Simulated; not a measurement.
# CaCl2: the band gap up the ladder of functionals

One table from this session's results is given with a row withheld; the runs are named, their logs left out.

Program: an electronic-structure code. PAW datasets, plane waves. The cell comes from a prototype generator: it can be a known phase or a hypothetical one. Spin polarisation is off.

## The system as given

The cell was relaxed beforehand with r2SCAN.

The sheet's in-plane cell has a = 3.906 Å, b = 3.906 Å (γ = 120.0°), and its outermost atoms lie 3.22 Å apart along the normal. Ca has 6 Cl at 2.77 Å; Cl has 3 Ca at 2.77 Å.

Coordinates:

```
Ca Cl
1.0
     3.90562    0.00000    0.00000
    -1.95281    3.38237    0.00000
     0.00000    0.00000   30.66115
Ca Cl
1 2
Direct
  0.33333 0.66667 0.29353
  0.66667 0.33333 0.34612
  0.66667 0.33333 0.24094
```
Periodic in the plane only; c spans the vacuum.

Set-up of the first run:

Input file input.yaml:

```yaml
crystal:
  lattice:
    - [3.9056240182, 0.0, 0.0]
    - [-1.9528120091, 3.3823696174, 0.0]
    - [0.0, 0.0, 30.6611481568]
  atoms:
    - { symbol: Ca, position: [0.3333333333, 0.6666666667, 0.2935310822] }
    - { symbol: Cl, position: [0.6666666667, 0.3333333333, 0.3461219745] }
    - { symbol: Cl, position: [0.6666666667, 0.3333333333, 0.2409401899] }
  periodic: [true, true, false]
kpoints:
  mp_grid: { grid: [12, 12, 1] }
  band_path:
    path:
      - [0, 0, 0]
      - [0.5, 0, 0]
      - [0.3333333333333, 0.3333333333333, 0]
      - [0, 0, 0]
    npoints: 10
hamiltonian:
  xc: pbe
scf:
  occupations: { method: fermi_dirac, width: 0.02 }
  n_extra_bands: 4
output:
  forces: true
  stress: true
  eigenvalues: true
```

Started as:

```console
$ dft run input.yaml --threads 2 --pin off --max-ram 29491MiB --backend cpu --events-out ev --progress --plain --runs-dir out
```

Among the steps run: Band structure with PBE; r2SCAN; HSE06; PBE0 at the same geometry; LDA at the same geometry; r2SCAN0; LC-ωPBE.

One of the session's tables, all rows but one given; the rest of the session is left out.

| level | gap (eV) |
| --- | --- |
| PBE | 4.80 |
| r2SCAN | 5.27 |
| HSE06 | 6.24 |
| PBE0 | 6.99 |
| LDA | 4.55 |
| r2SCAN0 | 7.26 |
| LC-ωPBE | ? |

Estimate the missing values for LC-ωPBE.

The run gave: gap (eV): 11.72. In the column «gap (eV)» it is the highest.

Meshes: PBE 12×12×1, r2SCAN 12×12×1, HSE06 6×6×1, PBE0 6×6×1, LDA 12×12×1, r2SCAN0 6×6×1, LC-ωPBE 6×6×1.

LDA gives the least gap, 4.55 eV, and LC-ωPBE the largest, 11.72 eV. PBE reaches 77 % of the HSE06 value, and r2SCAN 84 %. PBE0 lies 0.75 eV above HSE06, which differs from it by screening the long-range exchange.

Limits of these values: Warnings in the runs' records: xc potential rough in thin density, stress exchange threshold loose, stress scf threshold loose.

Wall time of the runs with 3 atoms in the input: LDA single point, 6.5 s on 2 threads; PBE band structure, 8.6 s on 2 threads; r2SCAN single point, 16 s on 2 threads; LC-wPBE single point, 44 s on one NVIDIA H100 GPU, with 2 threads; PBE0 single point, 44 s on one NVIDIA H100 GPU, with 2 threads; HSE06 single point, 53 s on one NVIDIA H100 GPU, with 2 threads; r2SCAN0 single point, 56 s on one NVIDIA H100 GPU, with 2 threads. They ran on 2 threads of AMD EPYC 7R13 (Zen 3), plus one NVIDIA H100 GPU for 4 of the runs. The times give a sense of scale, and aren't a controlled comparison. The hosts were shared, and the program was a development build.
